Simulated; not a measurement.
Two states of EuIO

```
CELL_PARAMETERS angstrom
3.83072 0.00000 0.00000
0.04190 3.96999 0.00000
0.00000 0.00000 23.02554
ATOMIC_POSITIONS crystal
Eu 0.97415 0.48622 0.54561
Eu 0.48487 0.98323 0.45563
O 0.00675 0.00521 0.50096
O 0.48237 0.55091 0.50228
I 0.01795 0.51231 0.36916
I 0.49854 0.05760 0.63084
```

The numbers come from plane-wave PAW DFT: PBE, dipole correction along c with an applied field of 0.226 V/Å, 420 eV, 5×5×1 (shifted by 0, 0.5, 0 steps) k points, fermi-dirac occupations (width 0.1 eV). Nothing was relaxed.

State A: Eu1 up, Eu2 up (collinear spin). State B: Eu1 up, Eu2 down (collinear spin).

Compare the two self-consistent states.

State A is lower by 30.7 meV an atom at zero smearing; in free energy at this smearing B lies +24.4 meV an atom from A.

| state | free energy (meV/atom) | largest moment in a small sphere (μB) | net moment (μB/cell) | gap on mesh (eV) | pressure (GPa) | largest force (eV/Å) |
| --- | --- | --- | --- | --- | --- | --- |
| A | 0.0 | 5.94 | 12.06 | metal | 4.4 | 3.66 |
| B | 24.4 | 5.92 | 0.00 | 0.04 (under the smearing) | 4.5 | 3.80 |

Origin: a slab in vacuum, so it need not be a known compound. Caveats: the exchange-correlation potential is rough where the density is thin; semilocal functionals often miss the gap of such magnets; the k mesh is coarse if the cell is a metal; atoms or cell far from equilibrium; stress is the mean over slab and vacuum; f shells without a U or exact exchange are poorly placed.

Of two timed runs behind this (inputs of 6 atoms), the shorter needed 88 s of wall time and the longer 3.6 min, on one thread (processor not recorded). The program was a development build.
